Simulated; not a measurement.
# CuO, rocksalt type: from the start to rest, part 2 of 2

Wanted: the geometry at rest of CuO, rocksalt type (a structure type of another compound, with these elements put in), relaxing cell and atoms, and its electronic structure there.

DFT, r2SCAN, collinear spin, plane waves, PAW. Relaxing cell and atoms. Earlier steps stand in the parts before.

## 3. The log goes on

The log, continued:

```text
SCF iter   9: F=-14396.791928 eV  HF=-14396.791927 eV  |F-HF|=4.54e-7  |Δ(HF+E_count)|=   1.00e-8  Δρ=2.71e-5 (↑1.62e-5 ↓2.71e-5)  dr2=2.27e-7  dr2_τ=2.43e-9  dr2_m=1.60e-8  M=1.979 μB ∫|m|=2.087 μB  β_m=1.20  ethr=8.00e-10  ⟨swp⟩=7.8  Hψ=15654  notcnv=0  κ⁻¹=9.2e-7(r=8)
SCF iter  10: F=-14396.791928 eV  HF=-14396.791928 eV  |F-HF|=4.33e-9  |Δ(HF+E_count)|=   5.27e-7  Δρ=1.68e-5 (↑7.01e-6 ↓1.68e-5)  dr2=1.02e-7  dr2_τ=5.64e-10  dr2_m=1.00e-8  M=1.979 μB ∫|m|=2.088 μB  ethr=4.54e-10  ⟨swp⟩=7.7  Hψ=15879  notcnv=0
SCF 3 converged in 10 iterations: F = -14396.791928 eV  dr2 = 1.02e-7
relax step   3: F+E_penalty+E_count = -14396.79192781 eV  Δ(F+E_penalty+E_count) = -1.626e-2 eV  max|allowed force component| = 3.155e-28 eV/Å  Δτ_max = 0.0000 Å  P = +0.579 GPa  Ω = 37.065 Å³  energy of the carried Pulay correction = +2.486e-3 eV  (10 SCF iters, dr2 threshold 4.00e-7 eV, accepted)
Crystal: 4 atoms, lattice volume = 37.172 Å³
Basis set: ecut = 500 eV, 935 PW (Γ), exchange–correlation on 160×160×160 points (64 copies of the dense FFT grid, shifted against one another)
iter 1 solved again at ethr=4.47e-8 eV; its pass at ethr=3.10e-3 eV (dr2=2.24e-5 eV) is discarded
SCF iter   1: F=-14396.791992 eV  HF=-14396.791744 eV  |F-HF|=2.47e-4  |Δ(HF+E_count)|=         —  Δρ=1.72e-4 (↑1.50e-4 ↓1.72e-4)  dr2=2.02e-5  dr2_τ=7.11e-5  dr2_m=1.11e-6  M=1.980 μB ∫|m|=2.090 μB  β_m=1.20  ethr=4.47e-8  ⟨swp⟩=2.0  Hψ=12729  notcnv=0
preconditioner: auto → Kerker (q_TF=auto, 2.866 Å⁻¹)  [metal: Δε(μ)=0.083 eV  Ē_g=14.347 eV  σ=0.027 eV  W_gap=0.48  n_scr=16 (ndim 8)  ℏωp=35.5 eV  f_vac=0.000  D(μ)=1.17/eV (n_scr^D=2)]
spin=Collinear: Kerker preconditioning applied to the charge; magnetization (m = ρ↑ − ρ↓) channel mixes plain (no charge-response kernel on spin).
SCF iter   2: F=-14396.791999 eV  HF=-14396.792012 eV  |F-HF|=1.33e-5  |Δ(HF+E_count)|=   2.68e-4  Δρ=1.21e-4 (↑1.21e-4 ↓1.08e-4)  dr2=1.80e-5  dr2_τ=1.17e-7  dr2_m=3.03e-8  M=1.980 μB ∫|m|=2.090 μB  β_m=1.20  ethr=4.04e-8  ⟨swp⟩=2.0  Hψ=5016  notcnv=0  κ⁻¹=1.0e0(r=1)
SCF iter   3: F=-14396.792006 eV  HF=-14396.792010 eV  |F-HF|=3.56e-6  |Δ(HF+E_count)|=   2.57e-6  Δρ=6.99e-5 (↑6.99e-5 ↓6.63e-5)  dr2=6.13e-6  dr2_τ=5.76e-8  dr2_m=1.36e-7  M=1.980 μB ∫|m|=2.090 μB  β_m=1.20  ethr=3.60e-8  ⟨swp⟩=1.0  Hψ=2816  notcnv=0  κ⁻¹=4.8e-2(r=2)
SCF iter   4: F=-14396.792009 eV  HF=-14396.792009 eV  |F-HF|=6.66e-7  |Δ(HF+E_count)|=   9.44e-7  Δρ=2.84e-5 (↑2.84e-5 ↓2.46e-5)  dr2=6.61e-7  dr2_τ=1.48e-8  dr2_m=8.20e-9  M=1.981 μB ∫|m|=2.090 μB  β_m=1.20  ethr=1.23e-8  ⟨swp⟩=2.2  Hψ=4057  notcnv=0  κ⁻¹=5.7e-3(r=3)
SCF iter   5: F=-14396.792009 eV  HF=-14396.792009 eV  |F-HF|=2.85e-7  |Δ(HF+E_count)|=   4.92e-7  Δρ=2.33e-5 (↑1.88e-5 ↓2.33e-5)  dr2=3.74e-7  dr2_τ=8.31e-9  dr2_m=9.14e-9  M=1.981 μB ∫|m|=2.090 μB  ethr=8.00e-10  ⟨swp⟩=7.0  Hψ=14562  notcnv=0
SCF 4 converged in 5 iterations: F = -14396.792009 eV  dr2 = 3.74e-7
relax step   4: F+E_penalty+E_count = -14396.79200941 eV  Δ(F+E_penalty+E_count) = -8.160e-5 eV  max|allowed force component| = 2.398e-28 eV/Å  Δτ_max = 0.0000 Å  P = +0.001 GPa  Ω = 37.172 Å³  energy of the carried Pulay correction = +2.372e-3 eV  (5 SCF iters, dr2 threshold 4.00e-7 eV, accepted)
Initial wavefunctions: pseudopotential atomic-orbital guess (no wavefunctions were taken with the density)
iter 1 solved again at ethr=1.34e-8 eV; its pass at ethr=3.10e-3 eV (dr2=6.68e-6 eV) is discarded
SCF iter   1: F=-14396.789591 eV  HF=-14396.789587 eV  |F-HF|=4.37e-6  |Δ(HF+E_count)|=         —  Δρ=1.24e-4 (↑1.24e-4 ↓1.21e-4)  dr2=4.17e-6  dr2_τ=1.84e-6  dr2_m=3.81e-8  M=1.981 μB ∫|m|=2.090 μB  β_m=1.20  ethr=1.34e-8  ⟨swp⟩=3.1  Hψ=18876  notcnv=0
preconditioner: auto → Kerker (q_TF=auto, 2.866 Å⁻¹)  [metal: Δε(μ)=0.082 eV  Ē_g=14.347 eV  σ=0.027 eV  W_gap=0.48  n_scr=16 (ndim 8)  ℏωp=35.5 eV  f_vac=0.000  D(μ)=1.17/eV (n_scr^D=2)]
spin=Collinear: Kerker preconditioning applied to the charge; magnetization (m = ρ↑ − ρ↓) channel mixes plain (no charge-response kernel on spin).
SCF iter   2: F=-14396.789592 eV  HF=-14396.789591 eV  |F-HF|=1.70e-6  |Δ(HF+E_count)|=   3.79e-6  Δρ=1.16e-4 (↑9.66e-5 ↓1.16e-4)  dr2=5.11e-6  dr2_τ=3.01e-7  dr2_m=8.53e-8  M=1.981 μB ∫|m|=2.090 μB  β_m=1.20  ethr=8.35e-9  ⟨swp⟩=2.5  Hψ=4315  notcnv=0  κ⁻¹=1.0e0(r=1)
SCF iter   3: F=-14396.789592 eV  HF=-14396.789591 eV  |F-HF|=1.13e-6  |Δ(HF+E_count)|=   6.03e-7  Δρ=1.02e-4 (↑8.98e-5 ↓1.02e-4)  dr2=4.36e-6  dr2_τ=2.43e-7  dr2_m=2.93e-8  M=1.981 μB ∫|m|=2.090 μB  β_m=1.20  ethr=8.35e-9  ⟨swp⟩=1.0  Hψ=2816  notcnv=0  κ⁻¹=2.5e-2(r=2)
SCF iter   4: F=-14396.789593 eV  HF=-14396.789593 eV  |F-HF|=1.07e-7  |Δ(HF+E_count)|=   1.65e-6  Δρ=1.88e-5 (↑1.24e-5 ↓1.88e-5)  dr2=2.58e-7  dr2_τ=6.94e-9  dr2_m=5.13e-9  M=1.981 μB ∫|m|=2.090 μB  β_m=1.20  ethr=8.35e-9  ⟨swp⟩=2.5  Hψ=4395  notcnv=0  κ⁻¹=3.6e-3(r=3)
SCF iter   5: F=-14396.789593 eV  HF=-14396.789593 eV  |F-HF|=8.23e-8  |Δ(HF+E_count)|=   1.16e-7  Δρ=1.02e-5 (↑8.96e-6 ↓1.02e-5)  dr2=8.32e-8  dr2_τ=1.03e-9  dr2_m=6.35e-10  M=1.981 μB ∫|m|=2.090 μB  β_m=1.20  ethr=5.16e-10  ⟨swp⟩=1.5  Hψ=3598  notcnv=0  κ⁻¹=3.5e-3(r=4)
SCF iter   6: F=-14396.789593 eV  HF=-14396.789593 eV  |F-HF|=3.27e-8  |Δ(HF+E_count)|=   1.23e-7  Δρ=6.60e-6 (↑4.27e-6 ↓6.60e-6)  dr2=1.64e-8  dr2_τ=1.48e-10  dr2_m=7.25e-10  M=1.981 μB ∫|m|=2.090 μB  β_m=1.20  ethr=1.66e-10  ⟨swp⟩=2.0  Hψ=4664  notcnv=0  κ⁻¹=9.3e-4(r=5)
SCF iter   7: F=-14396.789593 eV  HF=-14396.789593 eV  |F-HF|=8.00e-9  |Δ(HF+E_count)|=   2.95e-8  Δρ=4.76e-6 (↑3.63e-6 ↓4.76e-6)  dr2=9.60e-9  dr2_τ=1.12e-10  dr2_m=2.75e-10  M=1.981 μB ∫|m|=2.090 μB  β_m=1.20  ethr=3.27e-11  ⟨swp⟩=2.0  Hψ=3956  notcnv=0  κ⁻¹=2.3e-4(r=6)
SCF iter   8: F=-14396.789593 eV  HF=-14396.789593 eV  |F-HF|=1.46e-10  |Δ(HF+E_count)|=   9.04e-9  Δρ=1.84e-6 (↑1.84e-6 ↓1.81e-6)  dr2=2.11e-9  dr2_τ=6.10e-11  dr2_m=2.09e-11  M=1.981 μB ∫|m|=2.090 μB  β_m=1.20  ethr=1.92e-11  ⟨swp⟩=2.0  Hψ=4518  notcnv=0  κ⁻¹=9.7e-5(r=7)
SCF iter   9: F=-14396.789593 eV  HF=-14396.789593 eV  |F-HF|=2.56e-10  |Δ(HF+E_count)|=  1.09e-10  Δρ=5.86e-7 (↑5.82e-7 ↓5.86e-7)  dr2=3.03e-10  dr2_τ=3.40e-12  dr2_m=1.39e-12  M=1.981 μB ∫|m|=2.090 μB  β_m=1.20  ethr=4.21e-12  ⟨swp⟩=2.3  Hψ=4159  notcnv=0  κ⁻¹=2.5e-5(r=8)
SCF iter  10: F=-14396.789593 eV  HF=-14396.789593 eV  |F-HF|=1.75e-10  |Δ(HF+E_count)|=  4.80e-10  Δρ=5.25e-7 (↑3.74e-7 ↓5.25e-7)  dr2=7.12e-11  dr2_τ=3.54e-12  dr2_m=5.80e-12  M=1.981 μB ∫|m|=2.090 μB  β_m=1.20  ethr=1.00e-12  ⟨swp⟩=2.0  Hψ=4576  notcnv=0  κ⁻¹=9.0e-6(r=8)
SCF iter  11: F=-14396.789593 eV  HF=-14396.789593 eV  |F-HF|=3.64e-11  |Δ(HF+E_count)|=  1.66e-10  Δρ=3.08e-7 (↑2.74e-7 ↓3.08e-7)  dr2=3.35e-11  dr2_τ=2.59e-12  dr2_m=4.94e-13  M=1.981 μB ∫|m|=2.090 μB  ethr=1.00e-12  ⟨swp⟩=4.8  Hψ=10307  notcnv=0
SCF 5 converged in 11 iterations: F = -14396.789593 eV  dr2 = 3.35e-11
relax step   5: F+E_penalty+E_count = -14396.78959284 eV  Δ(F+E_penalty+E_count) = +2.417e-3 eV  max|allowed force component| = 1.073e-28 eV/Å  Δτ_max = 0.0000 Å  P = +0.007 GPa  Ω = 37.172 Å³  stress off target by 8.83e-3 GPa  SCF on the basis re-selected at this cell (its energy is not comparable with the rows above)  (11 SCF iters)
basis re-selected at this cell: Δ(F+E_penalty+E_count) = +2.417e-3 eV, ΔP = +0.005 GPa vs the last step (what re-selecting the basis moved, of the pressure what is left beyond the Pulay correction that the steps carried, after the strain that the cell walked since its last selection, with what the two solves' SCF thresholds leave and, on support functions, any second-order correction that the steps lacked; it is no measure of the basis error at this ecutwfc). This SCF's stress stands 8.83e-3 GPa from its target on what of the cell is left free (relax.cell.stress_tol is 5.00e-2 GPa) and its largest allowed force component is 1.07e-28 eV/Å (relax.f_tol is 1.00e-2 eV/Å): within both
SCF converged after 11 iterations
Stability not checked: this state was not tested for a lower state beside it, because the mixer in use, unlike msr1, does not test its closes by its own steps (another_mixer; see scf.mixing.algorithm and scf.lower_state_search)
Magnetization: 1.9811 μB (25.9905 up, 24.0095 down)
Absolute magnetization: 2.0857 μB (∫|ρ↑−ρ↓|, with the PAW one-centre terms)
Spin contamination: 0.0067 ħ² per cell (⟨S²⟩ above its minimum at these occupations)
Per-site moments (μB) at R_I (Å): [(0.6450246642348488, 0.867247900756743), (0.6450246642348488, 0.8672479007567435), (0.36215886203462977, 0.8672479007567435), (0.3621588620346299, 0.867247900756743)]
Free energy (F): -14396.789593 eV
Harris-Foulkes:  -14396.789593 eV  (|F-HF|=3.64e-11)
Internal energy: -14396.786519 eV  (E = F + TS)
E sigma→0 (E₀):  -14396.788056 eV
Entropy (-TS):   -0.003074 eV (-0.769 meV/atom)
Fermi energy:    13.394839 eV
--- Per-component energies (eV) ---
  E_band       = -837.666237
  E_kinetic    = 943.498162
  E_local      = -9129.059341  (includes V_loc(G=0)·N_el)
  E_nonlocal   = 895.467715
  E_hartree    = 3968.412038
  E_xc         = -311.221373
  E_vxc        = -454.195669  (∫ρ·V_xc dr)
  E_paw        = -3679.033553  (= ΣΔE_a)
  E_vpaw       = -1060.080277  (= ΣTr[D̂ρ^β])
  E_aug_tail   = 0.002315  (compensation charges beyond the density's cutoff)
  E_vtau       = 29.876406  (kinetic-family band-sum trace: ∫τ·v_τ [+ j·A + Jᵃ·Aᵃ] dr)
  E_ewald      = -7084.186383
  E_core_change = -0.666098  (= ΣΔE_core)
  E_smearing   = -0.003074  (= −TS)
  E_closure    = 0.000000  (closes the sum)
  Σ components = -14396.789593   (vs F -14396.789593, Δ=0.00e0)
--- Forces (eV/Å), atoms counted from 1 ---
  atom   1  Cu     0.00000000    -0.00000000     0.00000000
  atom   2  Cu     0.00000000    -0.00000000    -0.00000000
  atom   3  O     -0.00000000     0.00000000     0.00000000
  atom   4  O     -0.00000000    -0.00000000    -0.00000000
  max |Σ_I F_I| component: 1.09e-28 eV/Å
--- Stress (GPa, compression-positive) ---
        0.006600      -0.002234      -0.002234
       -0.002234       0.006600      -0.002234
       -0.002234      -0.002234       0.006600
  P = ⅓ Tr σ = 0.0066 GPa (0.066 kbar)
--- Band table (eV; the first three rows and the last of 88) ---
  k-point 0 ↑: bands = ["-103.4123", "-103.4111", "-59.2461", "-59.2318", "-59.2318", "-59.2304", "-59.2296", "-59.2296", "-7.6967", "-6.4447", "5.3359", "7.6203", "7.6203", "10.1460", "10.1460", "10.3211", "10.3281", "10.3281", "10.4512", "10.4790", "10.4790", "10.8854", "10.8854", "11.3948", "13.3875", "13.3875", "15.2136", "19.6617", "23.6341", "27.9694", "27.9694", "32.3657"]
  k-point 1 ↑: bands = ["-103.4121", "-103.4110", "-59.2450", "-59.2339", "-59.2322", "-59.2320", "-59.2309", "-59.2303", "-7.5054", "-6.4066", "5.6747", "7.5915", "7.6821", "8.6119", "9.4733", "9.4871", "10.3216", "10.3349", "10.8088", "10.8774", "10.8864", "11.1848", "11.3411", "11.5530", "12.6046", "13.1933", "16.4500", "20.7409", "23.3054", "26.5178", "28.4322", "29.1919"]
  k-point 2 ↑: bands = ["-103.4116", "-103.4108", "-59.2422", "-59.2387", "-59.2374", "-59.2333", "-59.2324", "-59.2319", "-7.0334", "-6.3241", "6.4301", "7.0622", "7.3628", "7.8274", "8.5608", "8.7745", "10.3341", "10.5989", "10.6612", "10.9204", "11.1483", "11.2945", "11.5196", "11.7431", "12.2822", "12.7558", "18.6818", "22.5469", "22.7136", "24.8155", "26.3659", "28.1028"]
  k-point 43 ↓: bands = ["-102.2929", "-102.2928", "-58.1492", "-58.1480", "-58.1442", "-58.1431", "-58.1427", "-58.1418", "-6.3555", "-6.2591", "7.4731", "7.7157", "9.1071", "9.1572", "9.3356", "9.6107", "10.7881", "11.0039", "11.4570", "11.4687", "11.6807", "11.8399", "12.7658", "12.9300", "13.7028", "14.5142", "19.2569", "19.4493", "26.1448", "26.5602", "27.5892", "28.2307"]
--- Relaxed structure (4 steps of the walk, 4 accepted, 1 SCFs on fresh bases) ---
  F+E_penalty+E_count = -14396.78959284 eV   max|allowed force component| = 1.073e-28 eV/Å   (the final SCF, on the basis selected at the relaxed cell)
  cell:  # Å, volume = 37.1720 Å³
    - [4.208356974113546, 2.1077001038803016, 2.1077001038803016]
    - [2.1077001038803016, 4.208356974113546, 2.1077001038803016]
    - [2.1077001038803016, 2.1077001038803016, 4.208356974113546]
  atoms:
    - { symbol: Cu, position: [5.537275293635726e-34, 2.3959195600590436e-34, -4.940926354821615e-34] }
    - { symbol: Cu, position: [0.4999999999999999, 0.4999999999999999, 0.5000000000000002] }
    - { symbol: O, position: [0.24999999999999994, 0.24999999999999994, 0.2500000000000001] }
    - { symbol: O, position: [0.7499999999999997, 0.7500000000000003, 0.7499999999999996] }
--- Löwdin populations: 4 sites ---
  site symbol       q [e]    m [muB]
     0     Cu     17.8748     0.5659
     1     Cu     17.8748     0.5659
     2      O      7.0069     0.4239
     3      O      7.0069     0.4239
  spilling = 0.004732 (of n_electrons = 50.000000)
--- Bader charges: 4 sites ---
  site symbol  charge [e]  shift [e]    m [muB]
     0     Cu      1.1546     0.0034     0.6325
     1     Cu      1.1546     0.0034     0.6325
     2      O     -1.1546     0.0034     0.3581
     3      O     -1.1546     0.0034     0.3581
  estimated error of the sums over rays = 4.0e-4 e
```

It took 43 s on 2 threads of Intel Xeon 6975P-C (Granite Rapids), shared host; peak memory 0.79 GiB.

Relaxation path:

```tsv
step	energy from step 1 (eV/cell)	largest force component (eV/Å)	pressure (GPa)	volume (Å³)
1	0.0000	0.0000	-10.41	39.46
2	-0.0644	0.0000	-4.90	38.15
3	-0.0807	0.0000	0.58	37.07
4	-0.0807	0.0000	0.00	37.17
5	-0.0783	0.0000	0.01	37.17
```

Step 1 is the start. Step 5 repeats the geometry before on a plane-wave basis chosen anew for that cell, so the energy can jump there without any move; the table keeps such jumps.

| input's cell | before | after | change |
| --- | --- | --- | --- |
| a (Å) | 5.253 | 5.157 | -1.8 % |
| b (Å) | 5.253 | 5.157 | -1.8 % |
| c (Å) | 5.253 | 5.157 | -1.8 % |
| α (°) | 33.56 | 33.48 | -0.08° |
| β (°) | 33.56 | 33.48 | -0.08° |
| γ (°) | 33.56 | 33.48 | -0.08° |
| volume (Å³/atom) | 9.86 | 9.29 | -5.8 % |

## 4. States by energy

States per cell by energy window, from dos.tsv and pdos.tsv (tetrahedra; eV from the Fermi level):

```tsv
from	to	total	up	down	Cu d	O p
-8.0	-7.0	0.98	0.81	0.18	0.19	0.64
-7.0	-6.0	2.54	1.16	1.38	0.44	1.78
-6.0	-5.0	3.87	2.89	0.98	1.45	2.30
-5.0	-4.0	3.80	1.09	2.71	1.47	2.26
-4.0	-3.0	1.31	0.57	0.75	0.82	0.48
-3.0	-2.0	8.01	5.87	2.13	7.26	0.60
-2.0	-1.0	6.13	2.20	3.93	4.79	1.17
-1.0	0.0	3.36	1.43	1.93	2.18	1.03
0.0	1.0	1.42	0.00	1.42	0.87	0.49
1.0	2.0	0.58	0.00	0.58	0.32	0.25
2.0	3.0	0.02	0.02	0.00	0.00	0.00
3.0	4.0	0.09	0.06	0.03	0.00	0.02
4.0	5.0	0.18	0.10	0.07	0.00	0.04
```

## 5. Charges and moments

By element, from the tables in the log (a charge is positive for electrons lost): Löwdin charges also hold the electrons that the projection spills.

```tsv
element	atoms	Bader charge (e)	Bader volume (Å³)	Löwdin charge (e)	Bader moment, size (μB)
Cu	2	+1.15	8.5	+1.13	0.63
O	2	-1.15	10.1	-1.01	0.36
```

The Löwdin projection spills 0.5 % of the electrons and depends on the orbitals chosen; where it disagrees with Bader's partition, neither is an observable.

The main site moments: Cu1 up, Cu2 up, O3 up, O4 up.

## 6. Fields in real space

Maps in the plane spanned by b and c at height 0.500 along a (axes of the input's cell), one cell: b runs left to right (16 points from zero), c bottom to top (16 points), 33° apart. Inside the augmentation spheres the fields are the smooth ones.

Valence density. Ten steps from '0' (0.08 e/Å³) to '9' (70.50 e/Å³), finer at the low end (step k begins (100^(k/10) - 1)/99 of the way up):
```
0000110000011210
0000000000001221
1000100000000122
1101221000000011
1100244200000001
0000147630000000
0000026973000000
0000003797300000
0000000379620000
0000000036741000
1100000002442001
1110000000122101
1221000000001000
0122100000000000
0012110000011000
0001110000011100
```

ELF. Values, 16 rows by 16 columns:
```
0.14 0.07 0.11 0.30 0.58 0.67 0.57 0.29 0.09 0.07 0.21 0.58 0.78 0.80 0.76 0.50
0.45 0.11 0.08 0.09 0.14 0.33 0.46 0.36 0.15 0.07 0.09 0.27 0.66 0.81 0.81 0.76
0.71 0.30 0.09 0.13 0.12 0.10 0.14 0.22 0.17 0.08 0.06 0.10 0.29 0.68 0.81 0.80
0.77 0.58 0.14 0.12 0.20 0.18 0.13 0.09 0.10 0.08 0.05 0.06 0.10 0.29 0.66 0.78
0.71 0.67 0.33 0.10 0.18 0.31 0.28 0.18 0.11 0.08 0.05 0.05 0.06 0.10 0.27 0.58
0.45 0.57 0.46 0.14 0.13 0.28 0.58 0.49 0.24 0.14 0.07 0.05 0.05 0.06 0.09 0.21
0.14 0.29 0.36 0.22 0.09 0.18 0.49 0.86 0.68 0.27 0.14 0.08 0.08 0.08 0.07 0.07
0.07 0.09 0.15 0.17 0.10 0.11 0.24 0.68 0.93 0.68 0.24 0.11 0.10 0.17 0.15 0.09
0.14 0.07 0.07 0.08 0.08 0.08 0.14 0.27 0.68 0.86 0.49 0.18 0.09 0.22 0.36 0.29
0.45 0.21 0.09 0.06 0.05 0.05 0.07 0.14 0.24 0.49 0.58 0.28 0.13 0.14 0.46 0.57
0.71 0.58 0.27 0.10 0.06 0.05 0.05 0.08 0.11 0.18 0.28 0.31 0.18 0.10 0.33 0.67
0.77 0.78 0.66 0.29 0.10 0.06 0.05 0.08 0.10 0.09 0.13 0.18 0.20 0.12 0.14 0.58
0.71 0.80 0.81 0.68 0.29 0.10 0.06 0.08 0.17 0.22 0.14 0.10 0.12 0.13 0.09 0.30
0.45 0.76 0.81 0.81 0.66 0.27 0.09 0.07 0.15 0.36 0.46 0.33 0.14 0.09 0.08 0.11
0.14 0.50 0.76 0.80 0.78 0.58 0.21 0.07 0.09 0.29 0.57 0.67 0.58 0.30 0.11 0.07
0.07 0.14 0.45 0.71 0.77 0.71 0.45 0.14 0.07 0.14 0.45 0.71 0.77 0.71 0.45 0.14
```

Atoms within 0.2 Å of the plane, in fractions of b and c: Cu at (0.50, 0.50).

## 7. Summary of results

The summary covers parts 1 to 2.

```
                                                 quantity                                                                      value
                                                    moves                                                                          3
                                            energy gained                                                              20.2 meV/atom
                                             largest move                                                                     0.00 Å
                     space group (0.01 Å), before / after                                                              Fm-3m / Fm-3m
                                                     cell  a = 5.157 Å, b = 5.157 Å, c = 5.157 Å, α = 33.48°, β = 33.48°, γ = 33.48°
                                                   volume                                                      9.29 Å³/atom (-5.8 %)
                                      pressure at the end                                                                   0.01 GPa
           formation energy (elements from separate runs)                                                              -0.59 eV/atom
                                                character                                                                      metal
density of states, mean within 0.25 eV of the Fermi level                                                        1.5 per eV per cell
                                            Bader charges                                                        Cu +1.15, O -1.15 e
                                               net moment                                                           1.98 μB per cell
                                           largest moment                                                0.63 μB on Cu (Bader basin)
```

**Reading.** The volume shrank by 5.8 %, and the atoms end where they began within the cell; the energy fell by 20.2 meV per atom. The run held to 24 symmetry operations, so a lower structure without them is not ruled out. Bands cross the Fermi level: a metal; within 0.25 eV of the Fermi level the density of states averages 1.5 per eV per cell, mostly Cu d (64 %) and O p (31 %), but it varies sharply: 0.49 at the Fermi level itself, on this mesh. Against the elements' reference phases (Cu fcc, O2 molecule; separate runs with the same functional) the formation energy is -0.59 eV per atom, so it holds against falling apart into elements. Cu loses most charge (+1.15 e on average) and O gains most (-1.15 e).

Limits of this run: a 3d oxide or halide that comes out metallic without a U or exact exchange, which may be an insulator in nature; one start, so the state may not be the lowest; the k mesh is coarse for a cell without a gap.
